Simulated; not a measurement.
A decomposition energy, worked out: Al5InN6

Theory: DFT PBE, scalar-relativistic, plane waves, PAW. Settings: cutoff 420 eV, Γ-centred meshes spaced at most about 0.3 Å⁻¹ (2π included), Gaussian smearing. No spin polarisation.

Energies over the elements count from the elements' standard structures at the same level (N₂ as a molecule), with no fitted energy shifts.

These are static total energies at zero pressure.

A trial structure of Al5InN6 (reached from: Al and In ordered on zinc blende sites; relaxed: space group P-4m2 (No. 115), a = 3.185 Å, c = 13.546 Å) has a formation energy of -1.064 eV/atom. At its composition the lowest mixture among the elements and 5 reference phases computed alike (others may be missing) consists of these:

```csv
phase,source,ΔE_f (eV/atom)
In (solid),element,-0.002
N2 (gas),element,0.000
AlN (P6_3mc),COD,-1.368
```

The lowest database cell of In (-0.002) lies slightly below the reference, hence the non-zero entry.

Question: Write the balanced decomposition and find its energy per atom, per formula unit and per mole of formula units.

Answer: Balancing Al, In and N gives 2 Al5InN6 → 2 In + N2 + 10 AlN. The left side holds 24 atoms, and the products take 2/24 (In), 2/24 (N2) and 20/24 (AlN) of them. The mixture therefore lies at 2/24 × (-0.002) + 2/24 × (0.000) + 20/24 × (-1.368) = -1.140 eV/atom. The reaction energy is -1.140 − (-1.064) = -0.076 eV/atom. Times 12 atoms that is -0.912 eV per Al5InN6, and times 96.485 it is -88 kJ per mole of Al5InN6. Decomposition is downhill, so the trial structure is unstable against this mixture. Entropy of the gas would favour the products further at finite temperature.
